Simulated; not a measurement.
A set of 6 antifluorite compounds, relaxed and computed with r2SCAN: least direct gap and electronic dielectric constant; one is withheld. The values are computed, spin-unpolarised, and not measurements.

```
solid  a (Å)  direct gap (eV)    ε∞   ln E  ln ε∞
Rb2Te  8.552             2.49  3.20  0.912  1.163
 Rb2S  7.769             2.73  2.98  1.004  1.092
 Na2S  6.511             3.09  3.20  1.128  1.163
 Li2S  5.691             4.96  3.63  1.601  1.289
 Li2O  4.573             6.20  2.74  1.825  1.008
```

Q: Moss's rule says that n⁴E_g, that is ε∞²E_g, is constant. Test it on these rows.

A: Rb2Te 3.20² × 2.49 = 25; Rb2S 2.98² × 2.73 = 24; Na2S 3.20² × 3.09 = 32; Li2S 3.63² × 4.96 = 65; Li2O 2.74² × 6.20 = 47 eV. The largest is 2.71 times the smallest, so for these computed values it doesn't hold. Semilocal gaps are too small, so these products can't be set against Moss's 95 eV.

Q: Fit ln ε∞ = a ln E + b instead, E being the direct gap.

A: With x = ln E and y = ln ε∞: n = 5, Σx = 6.470, Σy = 5.715, Σx² = 9.006, Σxy = 7.372; a = -0.036 ± 0.149, b = 1.190. The slope can't be told from zero: the gap alone doesn't set ε∞ here, and a prediction is little more than the mean. Moss's −0.5 lies outside twice the error.

Q: Li2Se has a direct gap of 4.10 eV. Predict its ε∞.

A: exp(-0.036 × 1.411 + 1.190) = 3.12; the run gives 4.00. The miss, +28 %, is larger than any residual of the fit (largest residual 17 %).

No spin-orbit coupling is included; it can move band edges with weight on the heavy atoms by tenths of an eV.

Run times: 34 timed runs behind this (inputs of 3 atoms) took 0.42 s to 1.8 min of wall time each (median 4.6 s), on 2 to 4 threads of various Arm Neoverse and Intel Xeon processors (where recorded). Among them: r2SCAN single point (6 runs), 0.73 to 6.4 s each; r2SCAN relaxation (6 runs), 2 to 17 s each. This isn't a like-for-like benchmark. Some hosts were shared, so the times are rough. The program was a development build.
